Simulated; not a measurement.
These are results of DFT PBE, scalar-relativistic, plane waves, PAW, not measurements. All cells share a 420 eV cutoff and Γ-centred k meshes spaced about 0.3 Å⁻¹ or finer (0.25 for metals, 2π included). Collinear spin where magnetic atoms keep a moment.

These are static total energies at zero pressure.

Two relaxed structures of Mn2VO3:

A. (opposed, unequal moments up to 3.6 μB)

```cif
data_structure
_symmetry_space_group_name_H-M 'P4mm'
_symmetry_Int_Tables_number 99
_cell_length_a 2.8213
_cell_length_b 2.8213
_cell_length_c 7.7901
_cell_angle_alpha 90.000
_cell_angle_beta 90.000
_cell_angle_gamma 90.000
_cell_volume 62.01
loop_
_atom_site_label
_atom_site_type_symbol
_atom_site_symmetry_multiplicity
_atom_site_Wyckoff_symbol
_atom_site_fract_x
_atom_site_fract_y
_atom_site_fract_z
_atom_site_occupancy
Mn1 Mn 1 a 0.00000 0.00000 0.90429 1
Mn2 Mn 1 b 0.50000 0.50000 0.54155 1
V1 V 1 b 0.50000 0.50000 0.29344 1
O1 O 1 a 0.00000 0.00000 0.60579 1
O2 O 1 a 0.00000 0.00000 0.23369 1
O3 O 1 b 0.50000 0.50000 0.92125 1
```

B. (opposed, unequal moments up to 3.7 μB)

```cif
data_structure
_symmetry_space_group_name_H-M 'P4/mmm'
_symmetry_Int_Tables_number 123
_cell_length_a 2.9431
_cell_length_b 2.9431
_cell_length_c 7.8030
_cell_angle_alpha 90.000
_cell_angle_beta 90.000
_cell_angle_gamma 90.000
_cell_volume 67.59
loop_
_atom_site_label
_atom_site_type_symbol
_atom_site_symmetry_multiplicity
_atom_site_Wyckoff_symbol
_atom_site_fract_x
_atom_site_fract_y
_atom_site_fract_z
_atom_site_occupancy
Mn1 Mn 2 g 0.00000 0.00000 0.30832 1
V1 V 1 c 0.50000 0.50000 0.00000 1
O1 O 2 h 0.50000 0.50000 0.27164 1
O2 O 1 a 0.00000 0.00000 0.00000 1
```

Question: Which is lower in energy, and by how much?

Answer: A is lower, by 58 meV/atom. A has space group P4mm (No. 99), 10.3 Å³/atom and no gap on its mesh; B has space group P4/mmm (No. 123), 11.3 Å³/atom and no gap. Counting O atoms around Mn and V (those within 1.25 times the shortest such distance or 1.15 times the sum of covalent radii; a plus sign parts nearer from farther groups; a slash parts the counts of unlike sites), A has Mn 4/4+1, V 4 and B has Mn 4+1, V 6. The denser one is the lower, and pressure would at first widen the difference. In A, around Mn on its first site lie 4 O at 2.00 Å and 1 O at 2.33 Å; V has 1 Mn at 1.93 Å and 4 O at 2.05 Å; around O on its first site lie 4 Mn at 2.06 Å and 1 Mn at 2.33 Å; 3 more sites not described. In B, Mn has 4 O at 2.10 Å, 1 O at 2.41 Å, 5 Mn at 2.94–2.99 Å and 4 V at 3.18 Å; around V lie 6 O at 2.08–2.12 Å, 4 V at 2.94 Å and 8 Mn at 3.18 Å; around O on a site of symmetry 4mm lie 4 Mn at 2.10 Å and 1 V at 2.12 Å; 1 more site not described. Both come from trial cells of a structure search, whose lowest cell (P4/mmm, 10.0 Å³/atom) lies 147 meV/atom below the lower of the two.

No Hubbard U is applied to the open shell of Mn and V. The magnetic state reached may not be the lowest. In such compounds a missing gap is often an artefact of a semilocal functional without U, since the open shell pins the Fermi level. Cells relaxed within their symmetry can be saddle points. Some candidate types were left out of the draw beforehand, so a known form may be missing.

Time and hardware: 3 of the runs behind this (PBE cell relaxation; inputs of 6 atoms) took 3.4 to 5.5 min of wall time each, on one thread of Intel Xeon at 2.7 GHz. Launch command: `dft run input.yaml --threads 1 --pin off --max-ram 2560MiB --backend cpu --events-out ev --progress --plain --runs-dir out`. The hosts were shared, and the program was a development build.
